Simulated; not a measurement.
Method: r2SCAN, dipole correction along c with an applied field of -0.294 V/Å, collinear spin; PAW, plane waves to 500 eV, 3×3×1 Γ-centred mesh, fermi-dirac occupations (width 0.1 eV), atoms fixed.

Computed maps in the lattice plane spanned by a (left to right, 5.57 Å, 17 points from zero) and c (bottom to top, 24.20 Å, 26 points from zero), 90° apart, at height 0.886 along b. The fields are smooth PAW ones with compensation charges, not the true ones near nuclei.

Valence density. Digits on a logarithmic scale: 0 up to 0.03 e/Å³, each further digit a factor of 1.6, 9 from 1.3 e/Å³ up:
```
00000000000000000
00000000000000000
00000000000000000
00000000000000000
00000000000000000
00000000000000000
00000000000000000
01346654200000100
45898789743579975
44689998644799997
43322222234578975
64321012456899999
42224555433467775
64579878975589999
43478999864356775
54323333211235788
96421000022359999
31000000000012444
00000000000000000
00000000000000000
00000000000000000
00000000000000000
00000000000000000
00000000000000000
00000000000000000
00000000000000000
```

Spin density. Ten even steps from '0' (-0.02 e/Å³) to '9' (2.08 e/Å³):
```
00000000000000000
00000000000000000
00000000000000000
00000000000000000
00000000000000000
00000000000000000
00000000000000000
00000000000000000
00000000000000000
00000000000000000
00000000000000000
00000000000000000
00000000000000000
00000000000000000
00000000000000000
00000000000000000
00000000000000394
00000000000000000
00000000000000000
00000000000000000
00000000000000000
00000000000000000
00000000000000000
00000000000000000
00000000000000000
00000000000000000
```

The cell is Ba₂CuWO₆. Which atoms lie within 0.2 Å of this plane, and where (fractions of a and c)?

Ba at (0.35, 0.45), Ba at (0.28, 0.64), Cu at (0.89, 0.35), W at (0.80, 0.54), O at (0.80, 0.63), O at (0.84, 0.46). The whole cell:
```
Ba Cu W O
1.0
     5.56784    0.00000    0.00000
    -0.17022   -5.65630    0.00000
     0.00000    0.00000   24.19976
Ba Cu W O
4 2 2 12
Direct
  0.34796 0.88590 0.44632
  0.75655 0.33320 0.63690
  0.86942 0.38511 0.44674
  0.28289 0.88497 0.64186
  0.88695 0.88424 0.35256
  0.32330 0.38101 0.54769
  0.37632 0.39065 0.35858
  0.79960 0.85216 0.54294
  0.14680 0.13580 0.35307
  0.57987 0.61495 0.54360
  0.61546 0.17046 0.35128
  0.09421 0.59919 0.54621
  0.58681 0.63451 0.35124
  0.02642 0.11925 0.55069
  0.09631 0.61457 0.35639
  0.57177 0.08568 0.54290
  0.35095 0.35362 0.44425
  0.79565 0.86450 0.62774
  0.83670 0.89775 0.45741
  0.28228 0.35607 0.64876
```

Magnetic state (reached from a saved solution, and it need not be the lowest): Cu5 up, Cu6 up.

Origin: a slab in vacuum, so it need not be a known compound. Caveats: the exchange-correlation potential is rough where the density is thin; atoms or cell far from equilibrium.

Cost: the run behind this (20 atoms in its input) took 6 min of wall time on 4 threads (processor not recorded). The program was a development build.
